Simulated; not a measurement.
**H started in the widest void in cubic perovskite SrHfO3, 41 atoms, charge −1**

Theory: DFT, PBEsol, PAW, plane waves.

The input as it was run:

```yaml
crystal:
  lattice:
    - [8.211132, 0.000000, 0.000000]
    - [0.000000, 8.211132, 0.000000]
    - [0.000000, 0.000000, 8.211132]
  atoms:
    - { symbol: Sr, position: [0.000926, 0.999212, 0.999626] }
    - { symbol: Sr, position: [0.997319, 0.998463, 0.497403] }
    - { symbol: Sr, position: [0.004237, 0.501092, 0.999381] }
    - { symbol: Sr, position: [0.993837, 0.498155, 0.503801] }
    - { symbol: Sr, position: [0.500077, 0.993817, 0.999833] }
    - { symbol: Sr, position: [0.500787, 0.000757, 0.501077] }
    - { symbol: Sr, position: [0.498679, 0.498963, 0.002492] }
    - { symbol: Sr, position: [0.501636, 0.497211, 0.500412] }
    - { symbol: Hf, position: [0.248175, 0.245456, 0.251101] }
    - { symbol: Hf, position: [0.252965, 0.250999, 0.752045] }
    - { symbol: Hf, position: [0.247292, 0.754402, 0.253827] }
    - { symbol: Hf, position: [0.248735, 0.752533, 0.749585] }
    - { symbol: Hf, position: [0.751682, 0.250151, 0.249609] }
    - { symbol: Hf, position: [0.749030, 0.254294, 0.750326] }
    - { symbol: Hf, position: [0.748235, 0.748395, 0.248432] }
    - { symbol: Hf, position: [0.751924, 0.753493, 0.750913] }
    - { symbol: O, position: [0.250295, 0.250429, 0.004644] }
    - { symbol: O, position: [0.251660, 0.250215, 0.500094] }
    - { symbol: O, position: [0.247520, 0.751818, 0.000856] }
    - { symbol: O, position: [0.249616, 0.753962, 0.497562] }
    - { symbol: O, position: [0.747545, 0.247829, 0.000728] }
    - { symbol: O, position: [0.748350, 0.247247, 0.501228] }
    - { symbol: O, position: [0.744239, 0.752308, 0.002935] }
    - { symbol: O, position: [0.751475, 0.747389, 0.501136] }
    - { symbol: O, position: [0.997549, 0.251051, 0.252668] }
    - { symbol: O, position: [0.999939, 0.248715, 0.750810] }
    - { symbol: O, position: [0.996682, 0.751784, 0.250379] }
    - { symbol: O, position: [0.998563, 0.746051, 0.749929] }
    - { symbol: O, position: [0.498736, 0.248520, 0.249540] }
    - { symbol: O, position: [0.502780, 0.249671, 0.750238] }
    - { symbol: O, position: [0.501864, 0.752529, 0.253202] }
    - { symbol: O, position: [0.499859, 0.747237, 0.752138] }
    - { symbol: O, position: [0.252191, 0.002131, 0.253152] }
    - { symbol: O, position: [0.246593, 0.003188, 0.750937] }
    - { symbol: O, position: [0.251565, 0.500660, 0.249078] }
    - { symbol: O, position: [0.252516, 0.499403, 0.748908] }
    - { symbol: O, position: [0.747295, 0.003389, 0.251196] }
    - { symbol: O, position: [0.749298, 0.999141, 0.753798] }
    - { symbol: O, position: [0.747779, 0.499528, 0.251365] }
    - { symbol: O, position: [0.750303, 0.505631, 0.751140] }
    - { symbol: H, position: [0.495732, 0.747642, 0.498064] }
  symmetry: { detect: false }
kpoints:
  mp_grid: { grid: [1, 1, 1], shift: [0.25, 0.25, 0.25] }
hamiltonian:
  xc: pbesol
total_charge: -1
scf:
  occupations: { method: fermi_dirac, width: 0.01 }
relax:
  f_tol: 0.03
  max_steps: 80
  escape_saddle: false
  adjacent_minimum: "off"
output:
  forces: true
  eigenvalues: true
  populations: true
  charged_corrections: { epsilon: 26 }
```

Started with:

```sh
dft run in.yaml --threads 8 --pin off --max-ram 17100MiB --runs-dir r --events-out ev --progress --plain
```

Output (machine lines and repeated set-up lines are left out; […] marks rows cut from tables):

```
Pseudopotentials: kind: paw
Functional definition: PBEsol
  exchange = pbesol_x
  correlation = pbesol_c
Crystal: 41 atoms, lattice volume = 553.617 Å³
Basis set: ecut = 420 eV, 10827 PW (Γ), exchange–correlation on 120×120×120 points (8 copies of the dense FFT grid, shifted against one another)
Bands: 261, of which v1, the nominal top of the filled ones, is band 217 counted from 1 (216 counted from 0)
Symmetry: 1 space group operations
k-points: 1
Non-local potential: Sr, projectors of the file, l = 0: 3, l = 1: 2, l = 2: 2
Non-local potential: Hf, projectors of the file, l = 0: 3, l = 1: 2, l = 2: 2, l = 3: 3
Non-local potential: O, projectors of the file, l = 0: 2, l = 1: 2, l = 2: 1
Non-local potential: H, projectors of the file, l = 0: 2, l = 1: 1
PAW form: soft (Blöchl's): semilocal exchange-correlation on the pseudo side does not see the compensation charge
PAW frozen core: Sr, regenerated for the run's functional, and the local potential with it (the file was generated under x = pbe(κ = 0.804, μ = 0.2195149727645171), c = pbe(β = 0.06672455060314922))
PAW frozen core: Hf, regenerated for the run's functional, and the local potential with it (the file was generated under x = pbe(κ = 0.804, μ = 0.2195149727645171), c = pbe(β = 0.06672455060314922))
PAW frozen core: O, regenerated for the run's functional, and the local potential with it (the file was generated under x = pbe(κ = 0.804, μ = 0.2195149727645171), c = pbe(β = 0.06672455060314922))
PAW one-centre angular grid: Sr, 110 points (default); XC on 64 Gauss nodes
PAW one-centre angular grid: Hf, 590 points (default); XC on 64 Gauss nodes
PAW one-centre angular grid: O, 110 points (default); XC on 64 Gauss nodes
PAW one-centre angular grid: H, 110 points (default); XC on 64 Gauss nodes
Initial density: superposition of atomic densities (neutral atoms scaled as one to the charged cell's electrons: chi_scale 0, normalization atom), corrected by the library's trained network
Initial wavefunctions: pseudopotential atomic-orbital guess
Functional: x = pbesol(κ = 0.804, μ = 0.12345679012345678), c = pbesol(β = 0.046)
SCF iter   1: F=—  HF=-166255.217481 eV  |F-HF|=—  |Δ(HF+E_count)|=         —  Δρ=2.24e-2  dr2=3.09e0  ethr=1.77e-3  ⟨swp⟩=8.0  Hψ=1167  notcnv=0  defer=11
preconditioner: auto → Resta (q_TF=auto, 2.620 Å⁻¹)  ε∞=4.7  [insulator: Δε(μ)=1.986 eV  Ē_g=16.557 eV  σ=0.010 eV  W_gap=1.00  n_scr=170 (ndim 8)  ℏωp=31.6 eV  f_vac=0.015  D(μ)=0.00/eV (n_scr^D=0)  ε∞_Penn≈4.7]
SCF iter   2: F=—  HF=-166254.377192 eV  |F-HF|=—  |Δ(HF+E_count)|=   8.40e-1  Δρ=6.43e-3  dr2=4.22e-1  ethr=7.12e-4  ⟨swp⟩=2.0  Hψ=380  notcnv=0  defer=38
[…]
SCF 1 converged in 8 iterations: F = -166254.229455 eV  dr2 = 1.69e-5
  greatest PAW one-centre occupation: 0.999 electrons in one spin orbital (limit 2), on the Hf atom at site 8 (counted from 0), in its partial waves of l = 0
relax step   1: F+E_penalty+E_count = -166254.22945463 eV  Δ(F+E_penalty+E_count) = +0.000e0 eV  max|allowed force component| = 1.771e0 eV/Å  Δτ_max = 0.0000 Å  (8 SCF iters, dr2 threshold 2.25e-5 eV, accepted)
Initial density: handed on by an earlier stage of this run
Initial wavefunctions: those handed on with the density
[…]
preconditioner: auto → Resta (q_TF=auto, 2.620 Å⁻¹)  ε∞=4.5  [insulator: Δε(μ)=2.523 eV  Ē_g=16.838 eV  σ=0.010 eV  W_gap=1.00  n_scr=170 (ndim 8)  ℏωp=31.6 eV  f_vac=0.012  D(μ)=0.00/eV (n_scr^D=0)  ε∞_Penn≈4.5]
[…]
SCF 2 converged in 6 iterations: F = -166255.554106 eV  dr2 = 4.09e-5
[…]
relax step   2: F+E_penalty+E_count = -166255.55410576 eV  Δ(F+E_penalty+E_count) = -1.325e0 eV  max|allowed force component| = 9.318e-1 eV/Å  Δτ_max = 0.1996 Å  (6 SCF iters, dr2 threshold 1.00e-4 eV, accepted)
[…]
relax step   3: F+E_penalty+E_count = -166256.18403307 eV  Δ(F+E_penalty+E_count) = -6.299e-1 eV  max|allowed force component| = 8.338e-1 eV/Å  Δτ_max = 0.1950 Å  (6 SCF iters, dr2 threshold 5.43e-5 eV, accepted)
preconditioner: auto → Resta (q_TF=auto, 2.620 Å⁻¹)  ε∞=4.5  [insulator: Δε(μ)=2.881 eV  Ē_g=16.851 eV  σ=0.010 eV  W_gap=1.00  n_scr=170 (ndim 8)  ℏωp=31.6 eV  f_vac=0.016  D(μ)=0.00/eV (n_scr^D=0)  ε∞_Penn≈4.5]
relax step   4: F+E_penalty+E_count = -166256.42179027 eV  Δ(F+E_penalty+E_count) = -2.378e-1 eV  max|allowed force component| = 1.346e0 eV/Å  Δτ_max = 0.1926 Å  (6 SCF iters, dr2 threshold 1.00e-4 eV, accepted)
preconditioner: auto → Resta (q_TF=auto, 2.620 Å⁻¹)  ε∞=4.5  [insulator: Δε(μ)=2.872 eV  Ē_g=16.861 eV  σ=0.010 eV  W_gap=1.00  n_scr=170 (ndim 8)  ℏωp=31.6 eV  f_vac=0.016  D(μ)=0.00/eV (n_scr^D=0)  ε∞_Penn≈4.5]
relax step   5: F+E_penalty+E_count = -166256.84559728 eV  Δ(F+E_penalty+E_count) = -4.238e-1 eV  max|allowed force component| = 5.486e-1 eV/Å  Δτ_max = 0.2000 Å  (6 SCF iters, dr2 threshold 1.00e-4 eV, accepted)
preconditioner: auto → Resta (q_TF=auto, 2.620 Å⁻¹)  ε∞=4.5  [insulator: Δε(μ)=3.330 eV  Ē_g=16.850 eV  σ=0.010 eV  W_gap=1.00  n_scr=170 (ndim 8)  ℏωp=31.6 eV  f_vac=0.015  D(μ)=0.00/eV (n_scr^D=0)  ε∞_Penn≈4.5]
relax step   6: F+E_penalty+E_count = -166257.22754308 eV  Δ(F+E_penalty+E_count) = -3.819e-1 eV  max|allowed force component| = 5.585e-1 eV/Å  Δτ_max = 0.2000 Å  (6 SCF iters, dr2 threshold 5.00e-5 eV, accepted)
preconditioner: auto → Resta (q_TF=auto, 2.620 Å⁻¹)  ε∞=4.5  [insulator: Δε(μ)=3.254 eV  Ē_g=16.857 eV  σ=0.010 eV  W_gap=1.00  n_scr=170 (ndim 8)  ℏωp=31.6 eV  f_vac=0.012  D(μ)=0.00/eV (n_scr^D=0)  ε∞_Penn≈4.5]
relax step   7: F+E_penalty+E_count = -166257.55840573 eV  Δ(F+E_penalty+E_count) = -3.309e-1 eV  max|allowed force component| = 5.452e-1 eV/Å  Δτ_max = 0.2000 Å  (7 SCF iters, dr2 threshold 5.18e-5 eV, accepted)
preconditioner: auto → Resta (q_TF=auto, 2.620 Å⁻¹)  ε∞=4.5  [insulator: Δε(μ)=3.187 eV  Ē_g=16.895 eV  σ=0.010 eV  W_gap=1.00  n_scr=170 (ndim 8)  ℏωp=31.6 eV  f_vac=0.011  D(μ)=0.00/eV (n_scr^D=0)  ε∞_Penn≈4.5]
relax step   8: F+E_penalty+E_count = -166257.75045871 eV  Δ(F+E_penalty+E_count) = -1.921e-1 eV  max|allowed force component| = 3.594e-1 eV/Å  Δτ_max = 0.1953 Å  (6 SCF iters, dr2 threshold 1.00e-4 eV, accepted)
preconditioner: auto → Resta (q_TF=auto, 2.620 Å⁻¹)  ε∞=4.5  [insulator: Δε(μ)=3.274 eV  Ē_g=16.909 eV  σ=0.010 eV  W_gap=1.00  n_scr=170 (ndim 8)  ℏωp=31.6 eV  f_vac=0.010  D(μ)=0.00/eV (n_scr^D=0)  ε∞_Penn≈4.5]
relax step   9: F+E_penalty+E_count = -166257.90285210 eV  Δ(F+E_penalty+E_count) = -1.524e-1 eV  max|allowed force component| = 4.590e-1 eV/Å  Δτ_max = 0.1953 Å  (6 SCF iters, dr2 threshold 5.62e-5 eV, accepted)
preconditioner: auto → Resta (q_TF=auto, 2.620 Å⁻¹)  ε∞=4.5  [insulator: Δε(μ)=3.495 eV  Ē_g=16.889 eV  σ=0.010 eV  W_gap=1.00  n_scr=170 (ndim 8)  ℏωp=31.6 eV  f_vac=0.010  D(μ)=0.00/eV (n_scr^D=0)  ε∞_Penn≈4.5]
relax step  10: F+E_penalty+E_count = -166257.99543753 eV  Δ(F+E_penalty+E_count) = -9.259e-2 eV  max|allowed force component| = 3.810e-1 eV/Å  Δτ_max = 0.1951 Å  (6 SCF iters, dr2 threshold 9.15e-5 eV, accepted)
preconditioner: auto → Resta (q_TF=auto, 2.620 Å⁻¹)  ε∞=4.5  [insulator: Δε(μ)=3.569 eV  Ē_g=16.878 eV  σ=0.010 eV  W_gap=1.00  n_scr=170 (ndim 8)  ℏωp=31.6 eV  f_vac=0.009  D(μ)=0.00/eV (n_scr^D=0)  ε∞_Penn≈4.5]
relax step  11: F+E_penalty+E_count = -166258.08586360 eV  Δ(F+E_penalty+E_count) = -9.043e-2 eV  max|allowed force component| = 2.683e-1 eV/Å  Δτ_max = 0.2000 Å  (6 SCF iters, dr2 threshold 1.00e-4 eV, accepted)
preconditioner: auto → Resta (q_TF=auto, 2.620 Å⁻¹)  ε∞=4.5  [insulator: Δε(μ)=3.461 eV  Ē_g=16.902 eV  σ=0.010 eV  W_gap=1.00  n_scr=170 (ndim 8)  ℏωp=31.6 eV  f_vac=0.010  D(μ)=0.00/eV (n_scr^D=0)  ε∞_Penn≈4.5]
relax step  12: F+E_penalty+E_count = -166258.08679301 eV  Δ(F+E_penalty+E_count) = -9.294e-4 eV  max|allowed force component| = 2.943e-1 eV/Å  Δτ_max = 0.0653 Å  (5 SCF iters, dr2 threshold 3.57e-5 eV, accepted)
preconditioner: auto → Resta (q_TF=auto, 2.620 Å⁻¹)  ε∞=4.5  [insulator: Δε(μ)=3.506 eV  Ē_g=16.885 eV  σ=0.010 eV  W_gap=1.00  n_scr=170 (ndim 8)  ℏωp=31.6 eV  f_vac=0.009  D(μ)=0.00/eV (n_scr^D=0)  ε∞_Penn≈4.5]
relax step  13: F+E_penalty+E_count = -166258.11016114 eV  Δ(F+E_penalty+E_count) = -2.337e-2 eV  max|allowed force component| = 1.328e-1 eV/Å  Δτ_max = 0.0372 Å  (5 SCF iters, dr2 threshold 4.30e-5 eV, accepted)
preconditioner: auto → Resta (q_TF=auto, 2.620 Å⁻¹)  ε∞=4.5  [insulator: Δε(μ)=3.424 eV  Ē_g=16.884 eV  σ=0.010 eV  W_gap=1.00  n_scr=170 (ndim 8)  ℏωp=31.6 eV  f_vac=0.007  D(μ)=0.00/eV (n_scr^D=0)  ε∞_Penn≈4.5]
[…]
SCF 14 converged in 8 iterations: F = -166258.142894 eV  dr2 = 1.81e-6
  greatest PAW one-centre occupation: 0.999 electrons in one spin orbital (limit 2), on the Hf atom at site 12 (counted from 0), in its partial waves of l = 0
relax step  14: F+E_penalty+E_count = -166258.14289383 eV  Δ(F+E_penalty+E_count) = -3.273e-2 eV  max|allowed force component| = 1.650e-1 eV/Å  Δτ_max = 0.2000 Å  (8 SCF iters, dr2 threshold 3.59e-6 eV, accepted)
[…]
preconditioner: auto → Resta (q_TF=auto, 2.620 Å⁻¹)  ε∞=4.5  [insulator: Δε(μ)=3.399 eV  Ē_g=16.896 eV  σ=0.010 eV  W_gap=1.00  n_scr=170 (ndim 8)  ℏωp=31.6 eV  f_vac=0.009  D(μ)=0.00/eV (n_scr^D=0)  ε∞_Penn≈4.5]
[…]
SCF 15 converged in 6 iterations: F = -166258.157550 eV  dr2 = 3.25e-6
relax step  15: F+E_penalty+E_count = -166258.15754986 eV  Δ(F+E_penalty+E_count) = -1.466e-2 eV  max|allowed force component| = 6.088e-2 eV/Å  Δτ_max = 0.0470 Å  (6 SCF iters, dr2 threshold 5.54e-6 eV, accepted)
[…]
preconditioner: auto → Resta (q_TF=auto, 2.620 Å⁻¹)  ε∞=4.5  [insulator: Δε(μ)=3.419 eV  Ē_g=16.887 eV  σ=0.010 eV  W_gap=1.00  n_scr=170 (ndim 8)  ℏωp=31.6 eV  f_vac=0.009  D(μ)=0.00/eV (n_scr^D=0)  ε∞_Penn≈4.5]
[…]
SCF iter   6: F=—  HF=-166258.158691 eV  |F-HF|=—  |Δ(HF+E_count)|=   1.49e-7  Δρ=8.81e-6  dr2=3.43e-7  ethr=3.09e-10  ⟨swp⟩=2.0  Hψ=410  notcnv=0  defer=37
SCF iter   7: F=-166258.158691 eV  HF=-166258.158691 eV  |F-HF|=1.80e-9  |Δ(HF+E_count)|=   1.62e-8  Δρ=2.30e-6  dr2=2.93e-8  ethr=2.30e-11  ⟨swp⟩=11.0  Hψ=1186  notcnv=0
SCF 16 converged in 7 iterations: F = -166258.158691 eV  dr2 = 2.93e-8
relax step  16: F+E_penalty+E_count = -166258.15869107 eV  Δ(F+E_penalty+E_count) = -1.141e-3 eV  max|allowed force component| = 1.641e-2 eV/Å  Δτ_max = 0.0151 Å  (7 SCF iters, accepted)
SCF converged after 7 iterations
Free energy (F): -166258.158691 eV
Harris-Foulkes:  -166258.158691 eV  (|F-HF|=1.80e-9)
Internal energy: -166258.158691 eV  (E = F + TS)
E sigma→0 (E₀):  -166258.158691 eV
Fermi energy:    13.356840 eV
--- Per-component energies (eV) ---
  E_band       = -1022.044017
  E_kinetic    = 9562.527857
  E_local      = -64685.450795  (includes V_loc(G=0)·N_el)
  E_nonlocal   = -7107.656778
  E_hartree    = 28370.280544
  E_xc         = -5533.739793
  E_vxc        = -5703.837112  (∫ρ·V_xc dr)
  E_paw        = -79270.937947  (= ΣΔE_a)
  E_vpaw       = 10171.753226  (= ΣTr[D̂ρ^β])
  E_aug_tail   = 0.057797  (compensation charges beyond the density's cutoff)
  E_ewald      = -47605.169998
  E_core_change = 11.930422  (= ΣΔE_core)
  E_smearing   = -0.000000  (= −TS)
  E_closure    = 0.000000  (closes the sum)
  E_deformation_potential = -20.939580  (in the stress; not in F)
  Σ components = -166258.158691   (vs F -166258.158691, Δ=0.00e0)
--- Forces (eV/Å), atoms counted from 1 ---
  atom   1  Sr    -0.00403540    -0.00556832     0.00061449
  atom   2  Sr    -0.00886411     0.00103829    -0.00080767
  atom   3  Sr    -0.00413252     0.00732383     0.00019863
  atom   4  Sr    -0.00383416     0.00467401    -0.00087525
  atom   5  Sr     0.00993719    -0.01250777    -0.00091584
  atom   6  Sr     0.00468297     0.00091096    -0.00182584
  atom   7  Sr     0.00585486     0.00742639    -0.00044953
  atom   8  Sr     0.00370973    -0.01641258    -0.00009464
  atom   9  Hf    -0.00115022     0.00632893     0.00479981
  atom  10  Hf    -0.00106077     0.00697183    -0.00506231
  atom  11  Hf    -0.00133329    -0.00705332    -0.00113856
  atom  12  Hf     0.00092449    -0.00687739     0.00059016
  atom  13  Hf    -0.00024177     0.00219991     0.00294744
  atom  14  Hf    -0.00168020     0.00141141    -0.00262496
  atom  15  Hf    -0.00513999     0.00109431    -0.00952047
  atom  16  Hf     0.00602757     0.00012632    -0.00098552
  atom  17  O      0.00196999    -0.00523344    -0.00086533
  atom  18  O     -0.00062834     0.00155025     0.00119222
  atom  19  O      0.00007929     0.00268875    -0.00038734
  atom  20  O     -0.00067180     0.00184422    -0.00002155
  atom  21  O      0.00040762    -0.00042456    -0.00115699
  atom  22  O     -0.00086476    -0.00168635     0.00122728
  atom  23  O     -0.00128452    -0.00067879    -0.00559828
  atom  24  O     -0.00591680    -0.00128648     0.01194019
  atom  25  O      0.00001194    -0.00183853    -0.00104649
  atom  26  O     -0.00004107    -0.00273583     0.00122494
  atom  27  O     -0.00253568     0.00544997    -0.00222451
  atom  28  O     -0.00076811     0.00520242     0.00586095
  atom  29  O     -0.00011657     0.00281270     0.00110405
  atom  30  O      0.00072415     0.00312344    -0.00142621
  atom  31  O      0.00101259    -0.00108920     0.00529884
  atom  32  O      0.00109746    -0.00202665    -0.00298506
  atom  33  O      0.00246880    -0.00248568    -0.00030220
  atom  34  O      0.00239222    -0.00208360     0.00032634
  atom  35  O     -0.00322468     0.00126769    -0.00393762
  atom  36  O     -0.00371233     0.00195127     0.00492104
  atom  37  O      0.00126881     0.00151299    -0.00388358
  atom  38  O      0.00074373     0.00163658     0.00442025
  atom  39  O      0.00231779    -0.00189070    -0.00456978
  atom  40  O      0.00322425    -0.00037035     0.00481374
  atom  41  H      0.00239563     0.00364855     0.00122326
  max |Σ_I F_I| component: 5.45e-5 eV/Å
--- Charged-cell corrections in eV (Makov–Payne, q = -1.000 e, ε = 26.000) ---
  F (periodic)     = -166258.158691  (uncorrected; the corrections below are reported, never added to it)
  E_corr1          = +0.095686  (monopole, q²α_M/2εL)
  F Makov-Payne    = -166258.063005  (F + E_corr1; no measured alignment; for a localised charge, not one spread in a band: unchecked)
--- Band table (eV) ---
  k-point 0: bands = ["-49.2313", "-49.2260", "-49.1947", "-49.1904", "-49.1629", "-49.1561", "-49.0706", "-49.0699", "-22.0003", "-21.7347", "-21.5770", "-21.5658", "-21.5505", "-21.5385", "-21.5354", "-21.3977", "-18.1439", "-18.1277", "-18.1162", "-18.1142", "-18.1127", "-18.1103", "-18.0957", "-18.0922", "-18.0428", "-18.0270", "-18.0161", "-18.0143", "-18.0113", "-18.0095", "-17.9991", "-17.9 …
--- Relaxed structure (16 steps of the walk, 16 accepted, 0 SCFs on fresh bases) ---
  F+E_penalty+E_count = -166258.15869107 eV   max|allowed force component| = 1.641e-2 eV/Å
  atoms:
    - { symbol: Sr, position: [-0.029042998806029455, 0.962140767558966, 1.0008616019758083] }
    - { symbol: Sr, position: [1.0052823134702058, 1.0151988451629066, 0.5009551961300734] }
    - { symbol: Sr, position: [-0.023763548686988614, 0.5053176101405685, 1.0012520720654141] }
    - { symbol: Sr, position: [1.0295222793255334, 0.5112740020160357, 0.5017146417181727] }
    - { symbol: Sr, position: [0.5035019385929939, 0.9779360811677895, 1.001428075118942] }
    - { symbol: Sr, position: [0.4846751251365649, -0.0018942197340310564, 0.500172874589132] }
    - { symbol: Sr, position: [0.5000352084587006, 0.5004240838775446, 0.0011388063800785173] }
    - { symbol: Sr, position: [0.491520379148224, 0.4641302533285147, 0.5010245550025564] }
    - { symbol: Hf, position: [0.2411147118280369, 0.25066616250814183, 0.24367117785205436] }
    - { symbol: Hf, position: [0.24115946681746553, 0.25040796772432444, 0.7581776328416724] }
    - { symbol: Hf, position: [0.2464649013168583, 0.7528591356211712, 0.24774693795905095] }
    - { symbol: Hf, position: [0.24620171082195189, 0.7528055995216444, 0.7539493437486341] }
    - { symbol: Hf, position: [0.7455497954041046, 0.2466745557807251, 0.25240697749457913] }
    - { symbol: Hf, position: [0.7455729519530233, 0.2464819776283575, 0.7494974477996672] }
    - { symbol: Hf, position: [0.7434069618212811, 0.7464892851218111, 0.27633812559240256] }
    - { symbol: Hf, position: [0.742728392064032, 0.7467305742303743, 0.7269458308765626] }
    - { symbol: O, position: [0.2162192496732316, 0.30593868482526476, 0.0009388792698116679] }
    - { symbol: O, position: [0.2707787048323793, 0.21748250740216052, 0.5010208766230966] }
    - { symbol: O, position: [0.27866813135634366, 0.7176042844011409, 0.0005933406331601884] }
    - { symbol: O, position: [0.2316676657067999, 0.7905940340465236, 0.5006511824425582] }
    - { symbol: O, position: [0.7787483668014255, 0.2486361642187078, 0.0009321674095263583] }
    - { symbol: O, position: [0.6999486085703011, 0.2390054296495159, 0.5009192363650906] }
    - { symbol: O, position: [0.7289308005943703, 0.7518873074656695, 5.578369953583558e-5] }
    - { symbol: O, position: [0.8653824344183904, 0.7555897989746093, 0.5007371123463525] }
    - { symbol: O, position: [0.9930548632724694, 0.28626205844282226, 0.2892039739638597] }
    - { symbol: O, position: [0.9928316066921943, 0.2877038974742532, 0.7127773170406387] }
    - { symbol: O, position: [0.9978915222666013, 0.717871628046391, 0.2110945893488449] }
    - { symbol: O, position: [0.9982233404571744, 0.7150211984431729, 0.7891084653896755] }
    - { symbol: O, position: [0.4921681244961912, 0.22434722440273802, 0.21715950958760807] }
    - { symbol: O, position: [0.49196660844362056, 0.22253216955539848, 0.7847667542088514] }
    - { symbol: O, position: [0.49325864906042344, 0.8057799491248683, 0.2496759621011129] }
    - { symbol: O, position: [0.49310856167663336, 0.807350743062997, 0.7509999133495826] }
    - { symbol: O, position: [0.20415634616446116, 0.004757592724894333, 0.2149795557631465] }
    - { symbol: O, position: [0.20159589462720834, 0.004517897589233301, 0.7861520206425786] }
    - { symbol: O, position: [0.2757757247435669, 0.5037040049050842, 0.29025124234890237] }
    - { symbol: O, position: [0.2769365892037782, 0.5034055721676853, 0.7117983959735875] }
    - { symbol: O, position: [0.7795171567431847, -0.001082974219476116, 0.2600942485451403] }
    - { symbol: O, position: [0.7821774995047815, 0.9989138551262594, 0.7422578208850921] }
    - { symbol: O, position: [0.706389797374202, 0.49979551888851176, 0.25350426099915535] }
    - { symbol: O, position: [0.7045240567109554, 0.49955880573057465, 0.7479757046079124] }
    - { symbol: H, position: [0.6076301079433536, 0.7200409658961554, 0.5006583893103792] }
--- Löwdin populations: 41 sites ---
  site symbol       q [e]
     0     Sr      8.2593
     1     Sr      8.2571
[…]
    39      O      6.8452
    40      H      1.3753
  spilling = 0.006618 (of n_electrons = 434.000000)
```

Total energies depend on the potentials used, so only differences within one code and one set of settings carry meaning.

One k point and one spin start were run, so the state needn't be the lowest, and an added charge can sit in a band of the host.

Time: 90 s of wall time on 8 threads of a Neoverse-V1 processor, on a host shared with other runs; peak host memory 1.2 GiB.
